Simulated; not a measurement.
## CrB-type EuSi

Computed with an electronic-structure code (plane waves, PAW, 420 eV cutoff): PBE, scalar-relativistic, collinear spin, 8×8×8 k-mesh, Gaussian smearing of 0.05 eV; PAW files: the program's generated set soft_2.

```
Eu Si
1.0
     2.27180   -5.51620    0.00000
     2.27180    5.51620    0.00000
     0.00000    0.00000    3.94672
Eu Si
2 2
Direct
  0.85890 0.14110 0.25000
  0.14110 0.85890 0.75000
  0.56648 0.43352 0.25000
  0.43352 0.56648 0.75000
```

This is a trial structure made by placing the elements on a prototype's sites, so it needn't be the stable form.

Magnetic state: ferromagnetic, site spin moments Eu 6.75 μB.

Cell and atoms are those of this level's equilibrium.

Path: Γ–Y–C0 | Σ0–Γ–Z–A0 | E0–T–Y | Γ–S–R–Z–T, with Γ = (0.000, 0.000, 0.000), Y = (-0.500, 0.500, 0.000), C0 = (-0.292, 0.708, 0.000), Σ0 = (0.292, 0.292, 0.000), Z = (0.000, 0.000, 0.500), A0 = (0.292, 0.292, 0.500), E0 = (-0.292, 0.708, 0.500), T = (-0.500, 0.500, 0.500), S = (0.000, 0.500, 0.000), R = (0.000, 0.500, 0.500) in reciprocal vectors of the calculation's cell.

Problem. Is it a metal or an insulator, and if it has a gap, where are the band edges on this path?

Solution. A metal: bands cross the Fermi level.

Levels between -5 and 3 eV from the Fermi level at the path's named points:
```tsv
point	spin	below E_F (eV)	above E_F (eV)
Γ	up	-2.46 -2.18 -1.78 -1.05 -0.44 -0.40 -0.37 -0.32 -0.30 -0.29 -0.28 -0.28 -0.27 -0.24 -0.21 -0.19 -0.16 -0.11	0.76 1.38 2.26 2.96
Γ	down	-1.91 -1.82 -1.61 -0.34	1.49 1.51
Y	up	-2.01 -1.92 -1.57 -0.85 -0.83 -0.52 -0.37 -0.35 -0.35 -0.34 -0.31 -0.27 -0.21 -0.20 -0.20 -0.20 -0.07 -0.07	0.18 1.88 2.21 2.30 2.66
Y	down	-1.74 -1.73 -1.19 -0.07	0.11 1.88 2.53 2.87
C0 and Σ0	up	-4.86 -3.83 -2.21 -1.72 -1.44 -0.47 -0.41 -0.35 -0.33 -0.30 -0.29 -0.28 -0.25 -0.24 -0.23 -0.21 -0.20 -0.12 -0.10	1.01 1.31 1.33 1.87 2.60 2.71
C0 and Σ0	down	-4.59 -3.36 -2.06 -1.17 -0.97	1.22 1.59 1.84 2.48
Z	up	-2.60 -2.60 -1.78 -1.78 -0.67 -0.67 -0.34 -0.34 -0.34 -0.34 -0.31 -0.31 -0.20 -0.20 -0.20 -0.20 -0.19 -0.19 -0.06 -0.06	
Z	down	-2.29 -2.29 -1.47 -1.47	0.39 0.39
A0 and E0	up	-2.96 -2.96 -1.53 -1.53 -0.41 -0.41 -0.33 -0.33 -0.29 -0.29 -0.28 -0.28 -0.24 -0.24 -0.20 -0.20 -0.16 -0.16	0.19 0.19 2.82 2.82
A0 and E0	down	-2.63 -2.63 -1.12 -1.12	1.24 1.24 2.91 2.91
T	up	-3.29 -3.29 -1.47 -1.47 -0.41 -0.41 -0.36 -0.36 -0.34 -0.34 -0.33 -0.33 -0.20 -0.20 -0.18 -0.18 -0.04 -0.04	0.62 0.62 1.87 1.87 2.11 2.11
T	down	-2.84 -2.84 -1.10 -1.10	1.16 1.16 2.40 2.40 2.44 2.44
S	up	-4.85 -3.67 -2.28 -2.21 -1.30 -0.42 -0.41 -0.35 -0.33 -0.31 -0.29 -0.27 -0.27 -0.23 -0.23 -0.21 -0.17 -0.15 -0.03	1.01 1.09 1.42 2.73 2.85
S	down	-4.57 -3.31 -2.06 -1.61 -0.84	1.30 1.65 1.93
R	up	-2.70 -2.70 -1.73 -1.73 -0.39 -0.39 -0.33 -0.33 -0.31 -0.31 -0.24 -0.24 -0.23 -0.23 -0.21 -0.21 -0.18 -0.18	0.08 0.08
R	down	-2.41 -2.41 -1.29 -1.29	1.12 1.12
```

Without a U the 4f levels of Eu lie too near the Fermi level, so their share of the states there, and what hangs on it, is overstated. For elements this heavy, spin–orbit coupling would shift levels and gaps; it isn't included here. The run wasn't fully tested for a lower electronic state. Site moments are of spin, integrated over atomic spheres.

Timing: the run behind this (4 atoms in its input, 3 SCF iterations) took 1.9 min on 2 threads of Arm Neoverse V1, with a peak memory of 1.5 GiB. Launch command: `dft run input.yaml --threads 2 --pin off --max-ram 2662MiB --backend cpu --events-out ev --progress --plain --runs-dir out`. The host was shared, and the program was a development build.
